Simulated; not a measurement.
A single layer of CuO after relaxation (a trial structure of the antiPbO type):

```xyz
4
Lattice="3.8785 0.0000 0.0000 0.0000 3.8785 0.0000 0.0000 0.0000 30.0000" Properties=species:S:1:pos:R:3 pbc="T T F"
Cu    0.0000    0.0000   15.0000
Cu    1.9392    1.9392   15.0000
O     0.0000    1.9392   14.9973
O     1.9392    0.0000   15.0027
```

Method: DFT PBE+D3(BJ), scalar-relativistic, plane waves, PAW. Plane waves to 420 eV, a k mesh through Γ of 12×12×1 on the computed 4-atom cell and Gaussian smearing (0.10 eV); no spin polarisation. No periodic images along c.

* Band gap on the sampled k points: none (metal)
* Work function: 5.27 eV
* Bader charges (e): Cu1 1.04, Cu2 1.04, O3 -1.04, O4 -1.04

Path Γ–X–S–Y–Γ–S, 16 steps a segment, one row in 4; levels in eV from the Fermi level, bands counted among those of the PAW valence electrons:

| k (1/Å) | point | band 24 | band 25 | band 26 | band 27 | band 28 | band 29 |
| --- | --- | --- | --- | --- | --- | --- | --- |
| 0.000 | Γ | -1.65 | -1.54 | -1.14 | 2.72 | 4.46 | 5.32 |
| 0.203 |  | -1.47 | -1.40 | -0.96 | 3.05 | 4.57 | 5.49 |
| 0.405 |  | -0.93 | -0.91 | -0.62 | 3.88 | 4.89 | 5.99 |
| 0.608 |  | -0.64 | -0.58 | -0.41 | 4.91 | 5.39 | 6.80 |
| 0.810 | X | -0.62 | -0.41 | -0.41 | 5.97 | 5.97 | 6.07 |
| 1.012 |  | -0.54 | 0.09 | 0.09 | 6.09 | 6.09 | 6.10 |
| 1.215 |  | -0.34 | 1.00 | 1.00 | 6.12 | 6.12 | 6.47 |
| 1.417 |  | -0.11 | 1.74 | 1.74 | 6.10 | 6.10 | 7.12 |
| 1.620 | S | 0.00 | 2.02 | 2.02 | 6.06 | 6.06 | 8.00 |
| 1.823 |  | -0.11 | 1.74 | 1.74 | 6.10 | 6.10 | 7.12 |
| 2.025 |  | -0.34 | 1.00 | 1.00 | 6.12 | 6.12 | 6.47 |
| 2.228 |  | -0.54 | 0.09 | 0.09 | 6.09 | 6.09 | 6.10 |
| 2.430 | Y | -0.62 | -0.41 | -0.41 | 5.97 | 5.97 | 6.07 |
| 2.632 |  | -0.64 | -0.58 | -0.41 | 4.91 | 5.39 | 6.80 |
| 2.835 |  | -0.93 | -0.91 | -0.62 | 3.88 | 4.89 | 5.99 |
| 3.038 |  | -1.47 | -1.40 | -0.96 | 3.05 | 4.57 | 5.49 |
| 3.240 | Γ | -1.65 | -1.54 | -1.14 | 2.72 | 4.46 | 5.32 |
| 3.526 |  | -1.19 | -0.93 | -0.76 | 3.32 | 4.67 | 5.66 |
| 3.813 |  | -0.56 | 0.23 | 0.48 | 4.57 | 5.24 | 6.63 |
| 4.099 |  | -0.14 | 1.42 | 1.59 | 5.84 | 6.13 | 6.45 |
| 4.386 | S | 0.00 | 2.02 | 2.02 | 6.06 | 6.06 | 8.00 |

Spin polarisation was left out, and a magnetic state may lie lower.

Timing: the PBE+D3(BJ) single point behind this (4 atoms in its input) needed 97 s of wall time on 2 threads (processor not recorded). The program was a development build.
